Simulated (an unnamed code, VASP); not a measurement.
**Two plane-wave programs on CdTe (CdTe (110), 4 layers)**

```
CELL_PARAMETERS angstrom
4.67805 0.00000 0.00000
0.00000 6.61577 0.00000
0.00000 0.00000 23.01710
ATOMIC_POSITIONS crystal
Cd 0.00000 0.82552 0.37441
Cd 0.50000 0.39847 0.44075
Cd 0.00000 0.89844 0.55926
Cd 0.50000 0.32554 0.62560
Te 0.50000 0.62899 0.33728
Te 0.00000 0.14702 0.45394
Te 0.50000 0.64702 0.54605
Te 0.00000 0.12899 0.66271
```

Alike in both runs: functional PBE; k mesh 6 × 4 × 1; occupations fermi-dirac, width 0.02 eV; no spin polarisation.

The unnamed code relaxed the structure, and its values are those at the end. VASP's run is a single point on that final structure, the one shown.

```csv
,VASP,unnamed code
version,VASP 6.6.1,unnamed code
potentials or method,"VASP PAW PBE potentials, release 64 (Cd, Te)","PAW with the unnamed code's default frozen-core files, scalar-relativistic"
plane-wave cutoff (eV),520,420
valence electrons in the cell,72,144
```

```csv
,VASP,unnamed code,unnamed code less VASP
gap on the k mesh at the Fermi level (eV),1.38,1.39,+0.005
rms of the force components (eV/Å),0.007,0.002,-0.0058
```

The functional is the same, so the differences come from potentials, cutoffs and numerics. The two sets of potentials don't hold the same shells in valence. The unnamed code warned: «stress_scf_threshold_loose».

Caveats: spin-orbit coupling is left out, which moves the levels of the heavy elements. A hybrid or GW would open this gap; PBE tends to underestimate it.

Cost of the runs:

- unnamed code: 203 s of wall time on 3 threads of an Arm Neoverse V1, started by `dft run input.yaml --threads 3 --pin off --max-ram 8192MiB --backend cpu --events-out ev --progress --plain --runs-dir out`.

Each time is that of a single run on a host shared with other jobs, which can slow it. The unnamed code's time covers its whole relaxation, of 8 steps. The unnamed code was a development build.
